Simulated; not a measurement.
The base level is DFT PBE, scalar-relativistic, plane waves, PAW. All cells share a 420 eV cutoff and Γ-centred k meshes spaced about 0.3 Å⁻¹ or finer (0.25 for metals, 2π included). No spin polarisation.

Structures of W₂Cl₃, relaxed with PBE:

A.

```cif
data_structure
_symmetry_space_group_name_H-M 'P-6m2'
_symmetry_Int_Tables_number 187
_cell_length_a 6.9408
_cell_length_b 6.9408
_cell_length_c 7.3625
_cell_angle_alpha 90.000
_cell_angle_beta 90.000
_cell_angle_gamma 120.000
_cell_volume 307.17
loop_
_atom_site_label
_atom_site_type_symbol
_atom_site_symmetry_multiplicity
_atom_site_Wyckoff_symbol
_atom_site_fract_x
_atom_site_fract_y
_atom_site_fract_z
_atom_site_occupancy
W1 W 3 j 0.79776 0.20224 0.00000 1
W2 W 1 a 0.00000 0.00000 0.00000 1
Cl1 Cl 6 n 0.50141 0.49859 0.77848 1
```

B.

```cif
data_structure
_symmetry_space_group_name_H-M 'P6_3/mmc'
_symmetry_Int_Tables_number 194
_cell_length_a 3.0642
_cell_length_b 3.0642
_cell_length_c 24.5243
_cell_angle_alpha 90.000
_cell_angle_beta 90.000
_cell_angle_gamma 120.000
_cell_volume 199.41
loop_
_atom_site_label
_atom_site_type_symbol
_atom_site_symmetry_multiplicity
_atom_site_Wyckoff_symbol
_atom_site_fract_x
_atom_site_fract_y
_atom_site_fract_z
_atom_site_occupancy
W1 W 4 f 0.66667 0.33333 0.65594 1
Cl1 Cl 4 f 0.33333 0.66667 0.91426 1
Cl2 Cl 2 c 0.66667 0.33333 0.75000 1
```

C.

```cif
data_structure
_symmetry_space_group_name_H-M 'P-3m1'
_symmetry_Int_Tables_number 164
_cell_length_a 3.1407
_cell_length_b 3.1407
_cell_length_c 11.7342
_cell_angle_alpha 90.000
_cell_angle_beta 90.000
_cell_angle_gamma 120.000
_cell_volume 100.24
loop_
_atom_site_label
_atom_site_type_symbol
_atom_site_symmetry_multiplicity
_atom_site_Wyckoff_symbol
_atom_site_fract_x
_atom_site_fract_y
_atom_site_fract_z
_atom_site_occupancy
W1 W 2 d 0.33333 0.66667 0.58159 1
Cl1 Cl 2 d 0.66667 0.33333 0.73226 1
Cl2 Cl 1 a 0.00000 0.00000 0.00000 1
```

With PBE the energies per atom relative to A are: B +57 meV, C −235 meV.

Task: What do the differences become with r2SCAN (500 eV) at these PBE geometries?

Result: The order stays C < A < B.

```csv
cell,group,"coarse PBE screen (meV/atom, to 10)","PBE, fine mesh (meV/atom)",r2SCAN at the PBE cell (meV/atom),r2SCAN pressure (GPa),gap PBE (eV),gap r2SCAN (eV)
A,P-6m2,0,0,0,-1.3,0.00,0.00
B,P6_3/mmc,80,57,21,-1.3,0.00,0.00
C,P-3m1,-230,-235,-258,-2.1,0.00,0.00
```

Energies count from A, gaps are read on the mesh, and pressure is positive in compression.

No dispersion correction is applied, so the spacing and binding between layers, chains or molecules are poorly described (P-6m2, P6_3/mmc, P-3m1), and this can change margins and order among such cells. Spin–orbit coupling, which can matter for W, is left out. In P-3m1 an odd number of electrons in the primitive cell allows no gap without spin; a larger cell or a magnetic state could open one. A magnetic state wasn't ruled out in cells without spin, among them P-3m1. C has imaginary phonons (to 126i cm⁻¹), so it is a saddle point at this level. Other cells relaxed within their symmetry can be saddle points.

Wall time of the runs, where recorded: r2SCAN single point (3 runs, 5 to 10 atoms), 23 to 55 s each on one thread; PBE cell relaxation (3 runs, 5 to 10 atoms), 83 s to 4.9 min each on one thread; PBE phonon run, 8.3 min on 3 threads. They ran on Intel Xeon at 2.7 GHz. Launch command of the longest: `dft run input.yaml --threads 3 --pin off --max-ram 7680MiB --backend cpu --events-out ev --progress --plain --runs-dir out`. This isn't a like-for-like benchmark. The hosts were shared, so the times are rough. The program was a development build.
